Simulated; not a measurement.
## As₃Se: from a trial structure to a relaxed crystal

These are results of DFT PBE, scalar-relativistic, plane waves, PAW, not measurements. Cutoff 420 eV, Γ-centred k mesh, Gaussian smearing, no spin polarisation in the final step.

As₃Se was placed on the anti-ReO3 structure type (Pm-3m, No. 221), with Se in place of Re, As in place of O, at a guessed volume.

```
CELL_PARAMETERS angstrom
4.81776 0.00000 0.00000
0.00000 4.81776 0.00000
0.00000 0.00000 4.81776
ATOMIC_POSITIONS crystal
As 0.50000 0.00000 0.00000
As 0.00000 0.50000 0.00000
As 0.00000 0.00000 0.50000
Se 0.00000 0.00000 0.00000
```

Steps on the 4×4×4 mesh (4 atoms). 5 of 5 steps are shown, and the free energy counts from the last. Trial steps that were taken back and renewals of the plane-wave basis can be among the rows.

```tsv
step	ΔF (meV/atom)	V (Å³/atom)	P (GPa)
1	161.1	27.96	10.47
2	9.4	32.25	1.87
3	1.6	33.36	0.45
4	1.0	33.76	0.00
5	0.0	33.76	0.05
```

A final relaxation ran on a 10×10×10 mesh. The relaxed crystal, Pm-3m (No. 221):

```cif
data_structure
_symmetry_space_group_name_H-M 'Pm-3m'
_symmetry_Int_Tables_number 221
_cell_length_a 5.1060
_cell_length_b 5.1060
_cell_length_c 5.1060
_cell_angle_alpha 90.000
_cell_angle_beta 90.000
_cell_angle_gamma 90.000
_cell_volume 133.12
loop_
_atom_site_label
_atom_site_type_symbol
_atom_site_symmetry_multiplicity
_atom_site_Wyckoff_symbol
_atom_site_fract_x
_atom_site_fract_y
_atom_site_fract_z
_atom_site_occupancy
As1 As 3 d 0.50000 0.00000 0.00000 1
Se1 Se 1 a 0.00000 0.00000 0.00000 1
```

For As₃Se, the volume per atom is 33.28 Å³. The density is 3.79 g/cm³ and the energy over the elements is 1.18 eV/atom. The gap on the 10×10×10 mesh is 0 eV (a metal).

Formation energies are uncorrected and refer to the elements' standard structures at the same level.

The final run used a 10×10×10 mesh on its 4-atom cell and 0.10 eV smearing. The k mesh leaves about 4 meV/atom of noise in metals.

Symmetry constrained the relaxation, so the result can be a saddle point.

Cost: 3 runs of about 1.3 core-minutes in all, on Arm Neoverse V2 (shared hosts).